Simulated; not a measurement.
TePd: relaxation of cell and atoms with r2SCAN+D3(BJ)

Crystal: TePd.

```xyz
2
Lattice="4.0348 0.0000 0.0000 -2.0174 3.4942 0.0000 0.0000 0.0000 3.9377" Properties=species:S:1:pos:R:3 pbc="T T T"
Pd    0.0000    0.0000    0.0000
Te    2.0174    1.1647    1.9689
```

Measurements of this composition are mostly on another form, of space group No. 194.

```json
{"Program": "unnamed code", "Task": "relaxation of cell and atoms", "Functional": "r2SCAN", "Dispersion": "D3(BJ)", "Potentials or basis": "built-in PAW", "Cutoff": "500 eV (not typed: the program's choice for these potentials)", "k mesh": "8 × 8 × 7", "Occupations": "fermi-dirac, width 0.05 eV", "Spin": "no spin polarisation"}
```

```json
{
 "Relaxed volume": "22.17 Å³/atom",
 "Relaxed cell": "a = 4.038 Å, b = 4.038 Å, c = 3.140 Å, α = 90.00°, β = 90.00°, γ = 120.00°",
 "Space group after relaxing (to 0.05 Å)": "P-6m2 (No. 187)",
 "Energy gained by relaxing": "367.8 meV/atom",
 "Ionic steps": "10",
 "Pressure after relaxing": "0.0 GPa",
 "Band gap on the k mesh": "none (metal or under the smearing width)"
}
```

The path:
| step | energy change (eV) | largest force (eV/Å) | volume (Å³) |
| --- | --- | --- | --- |
| 1 | 0.0000 | 0.0000 | 55.52 |
| 2 | -0.4649 | 0.0000 | 49.25 |
| 3 | -0.6735 | 0.0000 | 44.22 |
| 4 | -0.7029 | 0.0000 | 43.28 |
| 5 | -0.7343 | 0.0000 | 43.64 |
| 6 | -0.7381 | 0.0000 | 44.57 |
| 7 | -0.7387 | 0.0000 | 44.36 |
| 8 | -0.7355 | 0.0000 | 44.36 |
| 9 | -0.7355 | 0.0000 | 44.35 |
| 10 | -0.7355 | 0.0000 | 44.35 |

Final structure:
```
Pd Te
1.0
     4.03848    0.00000    0.00000
    -2.01924    3.49743    0.00000
     0.00000    0.00000    3.13986
Pd Te
1 1
Direct
  0.00000 0.00000 0.00000
  0.66667 0.33333 0.50000
```

Levels at points of the mesh, in eV from the Fermi level:
```
            k point  band 13  band 14  band 15  band 16  band 17  band 18  band 19  band 20  band 21
 (0.00, 0.00, 0.00)    -4.07    -2.51    -2.51     0.50     0.50     1.41     2.44     5.80     5.80
(0.00, -0.50, 0.00)    -3.82    -3.13    -2.57    -2.55    -1.99     3.32     3.55     8.25    10.50
```

Wall time 77 s on 2 threads of Arm Neoverse V1, on a shared host, peak memory 0.46 GiB.

Caveat: the volume moved by over 15 %; the plane-wave basis is chosen anew once the cell has moved, so the energies of steps on either side of that aren't comparable; pairwise dispersion overbinds metals, which lowers pressure and volume; the PAW data sets come from PBE, with cores solved anew for the run's functional, which leaves a small shift of forces and pressure; the dispersion damping was fitted for another functional or another form of the correction. Spin-orbit coupling is left out, which matters for the levels of Te.
